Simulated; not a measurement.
Mg2ZnTe3 as one 6-atom ordering (I4/mmm) on the rocksalt lattice, relaxed with r2SCAN. It is tetragonal, I4/mmm (No. 139); conventional cell a = 4.156 Å, c = 17.687 Å, 25.46 Å³ an atom. Mg is surrounded by 6 Te at 2.94–3.01 Å; Te is surrounded by 1 Zn at 2.90 Å and 5 Mg at 2.94–3.01 Å; Te is surrounded by 2 Mg at 2.94 Å and 4 Zn at 2.94 Å; Zn is surrounded by 6 Te at 2.90–2.94 Å.

```cif
data_structure
_symmetry_space_group_name_H-M 'P 1'
_symmetry_Int_Tables_number 1
_cell_length_a 9.3191
_cell_length_b 9.3191
_cell_length_c 9.3191
_cell_angle_alpha 154.230
_cell_angle_beta 154.230
_cell_angle_gamma 36.766
_cell_volume 152.77
loop_
_atom_site_label
_atom_site_type_symbol
_atom_site_fract_x
_atom_site_fract_y
_atom_site_fract_z
_atom_site_occupancy
Mg1 Mg 0.83389 0.83389 0.00000 1
Te1 Te 0.66374 0.66374 0.00000 1
Mg2 Mg 0.16611 0.16611 0.00000 1
Te2 Te 0.00000 0.00000 0.00000 1
Zn1 Zn 0.50000 0.50000 0.00000 1
Te3 Te 0.33626 0.33626 0.00000 1
```

3 runs of a plane-wave code on this cell differ in the functional (and in the settings that go with it). Levels are in eV from each run's valence top; v1 is the last filled band, c1 the first empty one.

Run A, mean stress +0.8 GPa (compression positive):
```tsv
point	v2	v1	c1	c2
Γ	-0.21	-0.21	-0.16	1.25
X	-2.11	-2.10	-0.45	1.68
P	-2.37	-2.37	-0.05	0.80
N	-0.49	-0.12	2.77	2.92
M	-0.78	-0.78	-0.34	2.99
S	-0.68	-0.11	2.54	3.27
```

Run B, mean stress -0.3 GPa (compression positive):
```tsv
point	v2	v1	c1	c2
Γ	-0.23	-0.23	0.46	1.88
X	-2.32	-2.31	0.06	2.30
P	-2.60	-2.60	0.43	1.38
N	-0.56	-0.16	3.56	3.61
M	-0.84	-0.84	0.17	3.69
S	-0.78	-0.15	3.28	3.98
```

Run C, mean stress 0.0 GPa (compression positive):
```tsv
point	v2	v1	c1	c2
Γ	-0.21	-0.21	0.20	1.77
X	-2.17	-2.15	-0.09	2.10
P	-2.42	-2.42	0.23	1.30
N	-0.51	-0.10	3.20	3.48
M	-0.79	-0.79	0.04	3.55
S	-0.73	-0.10	2.98	3.82
```

Q: Match the runs to PBE, r2SCAN, HSE06.

A: A is PBE, B is HSE06, C is r2SCAN. In order of the gap: PBE none (overlap 0.45), r2SCAN none (overlap 0.09), HSE06 0.06 eV.

The cell comes from a prototype generator: it can be a known phase or a hypothetical one. Spin polarisation is off.

Spin-orbit coupling is left out, which matters wherever the heavy atoms make up the band edges.

The stress of a hybrid is loosely converged in these runs.

Where bands overlap, v1 and c1 are numbered by the electron count and aren't everywhere filled or empty.

Overlapping bands make a metal at that level, for which these meshes are coarse; small forces, stresses and energy differences are uncertain. A small overlap in a semilocal functional can be an artefact that a hybrid or GW lifts.

Wall times with 6 atoms in the input: PBE band structure, 16 s on 2 threads; r2SCAN single point, 22 s on 2 threads; PBE relaxation, 43 s on 2 threads; r2SCAN relaxation, 80 s on 2 threads; HSE06 single point, 3.1 min on one NVIDIA H100 GPU, with 2 threads. They ran on 2 threads of AMD EPYC 7R13 (Zen 3), plus one NVIDIA H100 GPU for one of the runs. Each time covers all that its run computed. The hosts were shared, and the program was a development build.
